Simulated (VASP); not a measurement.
VASP 6.6.1 run: LiBr

INCAR

```
ISMEAR = -1
GGA = PE
LCHARG = .FALSE.
LREAL = .FALSE.
NBANDS = 12
PREC = Accurate
ENCUT = 520
NELM = 91
NSW = 0
SIGMA = 0.02
LWAVE = .FALSE.
EDIFF = 1E-7
LASPH = .TRUE.
IBRION = -1
ISIF = 2
```

KPOINTS

```
KPOINTS created by Atomic Simulation Environment
0
Gamma
8 8 8
0 0 0
```

POSCAR

```
Li Br
 1.0000000000000000
    -0.0684891261000000    2.7395650435999999    2.7395650435999999
     2.7395650435999999   -0.0684891261000000    2.7395650435999999
     2.7395650435999999    2.7395650435999999   -0.0684891261000000
 Li  Br
   1   1
Cartesian
  0.0000000000000000  0.0000000000000000  0.0000000000000000
  2.7053204805500002  2.7053204805500002  2.7053204805499997
```

The recommended PBE PAW datasets give the neutral cell 10 valence electrons.

Command

```
mpirun -np 1 vasp_std
```

**Question.** Predict the outcome of this run.

**Answer.** It converged. Results: gap between bands v and c on the k mesh 4.69 eV; least direct gap on the k mesh 4.69 eV; pressure -0.5 GPa. Band v is the last that the valence electrons fill when counted band by band, and c is the next.

OSZICAR

```
N       E                     dE             d eps       ncg     rms          rms(c)
DAV:   1     0.411244925922E+02    0.41124E+02   -0.37395E+03  1560   0.744E+02
DAV:   2    -0.403859028952E+01   -0.45163E+02   -0.42914E+02  1912   0.135E+02
DAV:   3    -0.660286289859E+01   -0.25643E+01   -0.25567E+01  2060   0.333E+01
DAV:   4    -0.666882011718E+01   -0.65957E-01   -0.65926E-01  2188   0.525E+00
DAV:   5    -0.666939790359E+01   -0.57779E-03   -0.57778E-03  2012   0.464E-01    0.192E+00
DAV:   6    -0.663412279490E+01    0.35275E-01   -0.68598E-02  1920   0.119E+00    0.117E+00
DAV:   7    -0.663619483088E+01   -0.20720E-02   -0.41544E-02  2216   0.103E+00    0.440E-01
DAV:   8    -0.663870454518E+01   -0.25097E-02   -0.45430E-03  1888   0.422E-01    0.644E-02
DAV:   9    -0.663870238844E+01    0.21567E-05   -0.11998E-04  1872   0.759E-02    0.278E-02
DAV:  10    -0.663873799290E+01   -0.35604E-04   -0.58165E-05  1860   0.481E-02    0.154E-02
DAV:  11    -0.663873955290E+01   -0.15600E-05   -0.62759E-06  2004   0.140E-02    0.357E-03
DAV:  12    -0.663873953099E+01    0.21910E-07   -0.31119E-07  1864   0.386E-03
   1 F= -.66387395E+01 E0= -.66387395E+01  d E =-.820616E-12
```

On sound settings PBE gives a gap of 4.69 eV on its mesh and a pressure of -0.5 GPa for the intended cell.

The VASP run behind this (2 atoms in its input) took 26 s of wall time on one MPI rank of Intel Xeon Platinum 8488C. The host was shared with other jobs, which can slow a run.
